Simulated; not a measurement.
Level of theory: DFT PBE, scalar-relativistic, plane waves, PAW. All cells share a 420 eV cutoff and Γ-centred k meshes spaced about 0.3 Å⁻¹ or finer (0.25 for metals, 2π included). No spin polarisation.

These are static total energies at zero pressure.

Compare these two cells of Si₄Ge₂Ru, each relaxed at this level.

A.

```xyz
14
Lattice="3.9125 -2.8421 0.0000 3.9125 2.8421 0.0000 0.0000 0.0000 9.9394" Properties=species:S:1:pos:R:3 pbc="T T T"
Si    3.9125    2.6276    3.7850
Si    3.9125    2.6276    1.1847
Si    3.9125   -2.6276    6.1544
Si    3.9125   -2.6276    8.7547
Si    5.3891    1.5205    7.4545
Si    2.4360    1.5205    7.4545
Si    5.3891   -1.5205    2.4848
Si    2.4360   -1.5205    2.4848
Ge    5.3040    0.0000    4.9697
Ge    5.3040    0.0000    0.0000
Ge    2.5210    0.0000    4.9697
Ge    2.5210    0.0000    0.0000
Ru    3.9125    0.5738    2.4848
Ru    3.9125   -0.5738    7.4545
```

B.

```xyz
14
Lattice="3.5501 -4.0950 0.0000 3.5501 4.0950 0.0000 0.0000 0.0000 7.7430" Properties=species:S:1:pos:R:3 pbc="T T T"
Si    3.5501    2.6165    3.7000
Si    3.5501    2.6165    0.1715
Si    3.5501   -2.6165    4.0430
Si    3.5501   -2.6165    7.5715
Si    5.0211    0.0000    3.8715
Si    5.0211    0.0000    0.0000
Si    2.0792    0.0000    3.8715
Si    2.0792    0.0000    0.0000
Ge    4.9473    1.8403    5.8073
Ge    2.1530    1.8403    5.8073
Ge    4.9473   -1.8403    1.9358
Ge    2.1530   -1.8403    1.9358
Ru    3.5501    0.8585    1.9358
Ru    3.5501   -0.8585    5.8073
```

**Question.** Which would you expect to be lower, and how large is the difference?

**Answer.** B is lower, by 25 meV/atom. A has space group Cmcm (No. 63), 15.8 Å³/atom and no gap on its mesh; B has space group Cmcm (No. 63), 16.1 Å³/atom and no gap. Counting Ge or Si atoms around Ru (for each partner element, those within 1.25 times its shortest distance or 1.15 times the sum of covalent radii, where it is the nearest in units of that sum or under 1.3; a plus sign parts groups by distance over the sum of covalent radii), A has Ru 10 and B has Ru 8+2. A holds Si–Si chains (shortest 2.41 Å); in B the shortest Si–Si distance is 2.56 Å, near bonding range too. Even the lower one lies +0.11 eV/atom against the reference forms of the elements (uncorrected), so neither is stable at this level. In A, Si on its first site has 4 Si at 2.41–2.60 Å, 1 Ru at 2.43 Å, 2 Ge at 2.79 Å, 2 Si at 3.05 Å, 2 Ge at 3.20 Å and 2 Ge at 3.56 Å; around Ge lie 1 Ge at 2.78 Å, 6 Si at 2.79–3.00 Å, 2 Ru at 2.91 Å, 2 Ge at 3.06 Å, 2 Si at 3.20 Å and 2 Si at 3.56 Å; around Ru lie 6 Si at 2.43–2.56 Å and 4 Ge at 2.91 Å; 1 more site not described. In B, Si on a site of symmetry m has 1 Ru at 2.49 Å, 2 Si at 2.56 Å, 2 Ge at 2.64 Å, 2 Ge at 2.81 Å and 3 Si at 2.98–3.01 Å; Ge is surrounded by 1 Ru at 2.57 Å, 6 Si at 2.64–2.81 Å, 1 Ge at 2.79 Å, 1 Ru at 3.04 Å and 2 Si at 3.05 Å; Ru has 6 Si at 2.49–2.58 Å, 2 Ge at 2.57 Å and 2 Ge at 3.04 Å; 1 more site not described. Both come from trial cells of a structure search, whose lowest cell (P2_1/m, 16.1 Å³/atom) lies 91 meV/atom below the lower of the two.

For metals, differences of a few meV/atom aren't resolved. Trial moments fell under 0.15 μB along the way in Cmcm; another start might hold them. Cells relaxed within their symmetry can be saddle points. Some types were kept out of the candidates beforehand, so the set may lack a known form.

Wall times with 14 atoms in the input, where recorded: PBE single point (2 runs), 53 to 60 s each; PBE cell relaxation (3 runs), 4.2 to 8.6 min each. They ran on one thread of Arm Neoverse V2. Launch command: `dft run input.yaml --threads 1 --pin off --max-ram 2560MiB --backend cpu --events-out ev --progress --plain --runs-dir out`. The times give a sense of scale, and aren't a controlled comparison. The hosts were shared, and the program was a development build.
